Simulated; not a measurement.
**ThGe₂Pd₂, settings compared**

Run with:

```bash
dft run input.yaml --threads 1 --pin off --max-ram 2560MiB --backend cpu --events-out ev --progress --plain --runs-dir out
```

input.yaml:

```yaml
crystal:
  lattice:
    - [0.0, 4.308453, 0.0]
    - [4.308453, 0.0, 0.0]
    - [2.154226, 2.154226, -5.114123]
  atoms:
    - { symbol: Ge, position: [0.375, 0.375, 0.25] }
    - { symbol: Ge, position: [0.625, 0.625, 0.75] }
    - { symbol: Th, position: [0.0, 0.0, 0.0] }
    - { symbol: Pd, position: [0.75, 0.25, 0.5] }
    - { symbol: Pd, position: [0.25, 0.75, 0.5] }
  symmetry: { tolerance: 0.0003 }
kpoints:
  mp_grid: { grid: [5, 5, 5], shift: [0, 0, 0] }
magnetization:
  spin_polarized: false
scf:
  occupations: { method: fermi_dirac }
hamiltonian:
  pseudopotentials: { kind: paw }
  xc: r2scan
basis:
  ecutwfc: 500
output:
  forces: true
  stress: true
  eigenvalues: true
```

Origin of the cell: a known structure type with other elements, at an estimated volume, so it need not be a known compound.

The smearing width isn't typed, so it takes its default of 0.1 eV.

Output of this run (shortened):

```
Pseudopotentials: kind: paw
Pseudopotential: Ge, paw, valence charge 14, recommended cutoff 500 eV (meta_gga), Ge.paw
Pseudopotential: Th, paw, valence charge 12, recommended cutoff 500 eV (meta_gga), Th.paw
Pseudopotential: Pd, paw, valence charge 18, recommended cutoff 500 eV (meta_gga), Pd.paw
Functional definition: r2SCAN
  exchange = r2scan_x(k0 = k0, k1 = k1, a1 = a1)
  correlation = r2scan_c
Crystal: 5 atoms, lattice volume = 94.932 Å³
Basis set: ecut = 500 eV, 2435 PW (Γ), exchange–correlation on 128×128×180 points (64 copies of the dense FFT grid, shifted against one another)
Bands: 46, of which v1, the nominal top of the filled ones, is band 38 counted from 1 (37 counted from 0)
Symmetry: 16 space group operations
[… 11 lines left out …]
Initial density: superposition of atomic densities (neutral atoms: chi_scale 0, normalization atom), corrected by the library's trained network
Functional: x = r2scan, c = r2scan; τ floored in thin density (d = 2e-4 eV/Å³)
SCF iter   1: F=—  HF=-35826.034081 eV  Δρ=1.48e-2  dr2=4.37e-1  dr2_τ=3.82e-2
SCF iter   2: F=—  HF=-35826.047865 eV  Δρ=6.59e-3  dr2=7.05e-2  dr2_τ=5.41e-3
SCF iter   3: F=—  HF=-35826.039660 eV  Δρ=2.75e-3  dr2=1.94e-2  dr2_τ=4.84e-4
SCF iter   4: F=—  HF=-35826.037756 eV  Δρ=8.59e-4  dr2=6.36e-4  dr2_τ=5.04e-5
SCF iter   5: F=—  HF=-35826.037962 eV  Δρ=3.37e-4  dr2=3.10e-4  dr2_τ=1.20e-5
SCF iter   6: F=—  HF=-35826.037957 eV  Δρ=1.20e-4  dr2=2.79e-5  dr2_τ=6.17e-7
SCF iter   7: F=—  HF=-35826.037956 eV  Δρ=6.05e-5  dr2=7.72e-6  dr2_τ=3.11e-7
SCF iter   8: F=—  HF=-35826.037955 eV  Δρ=1.77e-5  dr2=3.72e-7  dr2_τ=6.20e-9
SCF iter   9: F=-35826.037956 eV  HF=-35826.037956 eV  Δρ=4.97e-6  dr2=4.31e-8  dr2_τ=8.13e-10
SCF 1 converged in 9 iterations: F = -35826.037956 eV  dr2 = 4.31e-8
SCF converged after 9 iterations
Free energy (F): -35826.037956 eV
Harris-Foulkes:  -35826.037956 eV  (|F-HF|=2.14e-8)
Internal energy: -35825.958489 eV  (E = F + TS)
E sigma→0 (E₀):  -35825.998223 eV
Entropy (-TS):   -0.079467 eV (-15.893 meV/atom)
Fermi energy:    16.233108 eV
--- Per-component energies (eV) ---
  E_band       = -569.174209
  E_kinetic    = 1479.678858
  E_local      = -9767.463383  (includes V_loc(G=0)·N_el)
  E_nonlocal   = 1429.527301
  E_hartree    = 4214.298923
  E_xc         = -834.495067
  E_vxc        = -801.750817  (∫ρ·V_xc dr)
  E_paw        = -23687.901102  (= ΣΔE_a)
  E_vpaw       = -1390.489013  (= ΣTr[D̂ρ^β])
  E_aug_tail   = 0.000251  (compensation charges beyond the density's cutoff)
  E_vtau       = 52.728853  (kinetic-family band-sum trace: ∫τ·v_τ [+ j·A + Jᵃ·Aᵃ] dr)
  E_ewald      = -8656.676365
  E_core_change = -2.927905  (= ΣΔE_core)
  E_smearing   = -0.079467  (= −TS)
  Σ components = -35826.037956   (vs F -35826.037956, Δ=0.00e0)
--- Forces (eV/Å), atoms counted from 1 ---
  atom   1  Ge     0.000000     0.000000     0.636739
  atom   2  Ge    -0.000000    -0.000000    -0.636739
  atom   3  Th     0.000000     0.000000     0.000000
  atom   4  Pd     0.000000    -0.000000    -0.000000
  atom   5  Pd    -0.000000     0.000000     0.000000
  max |Σ_I F_I| component: 1.39e-16 eV/Å
--- Stress (GPa, compression-positive) ---
        1.079775      -0.000000      -0.000000
       -0.000000       1.079775      -0.000000
       -0.000000      -0.000000      -1.227291
  P = ⅓ Tr σ = 0.3108 GPa (3.108 kbar)
```

The same input was run again with these changes:

1. `scf.eigensolver.kind` default → davidson
2. `kpoints.mp_grid.grid` [5, 5, 5] → [2, 2, 2]; `hamiltonian.xc` r2scan → revpbe
3. `scf.convergence.dr2_threshold` default → 1.0e-08
4. `total_charge` default → 10; `scf.max_iter` default → 60

| run | end | SCF iterations | P (GPa) | max force component (eV/Å) | moment (μB) | ΔE(σ→0) (meV/atom) |
| --- | --- | --- | --- | --- | --- | --- |
| base | converged | 9 | 0.31 | 0.637 | – | 0 |
| 1 | converged | 10 | 0.31 | 0.637 | – | 0.00 |
| 2 | converged | 8 | 2.63 | 1.143 | – | – |
| 3 | converged | 10 | 0.31 | 0.637 | – | 0.00 |
| 4 | converged | 14 | – | 1.663 | – | – |

Energies are compared only where functional, datasets, charge and starting cell are the same.

Not properties of the system: run 2 (too coarse or loose: `kpoints.mp_grid.grid` = [2, 2, 2]), run 4 (a charge that the system can't hold).

Caveats of the base run: no spin-orbit coupling, though heavy elements are present; the k mesh is coarse if the cell is a metal.

Run 2: forces of this functional can be a tenth off on datasets made under PBE.
Run 4: charged cell with a uniform background, whose pressure depends on convention.

Time of the base run: 11 s on 1 thread of Arm Neoverse V2, on a shared host, peak memory 0.61 GiB, from the program's own first density.
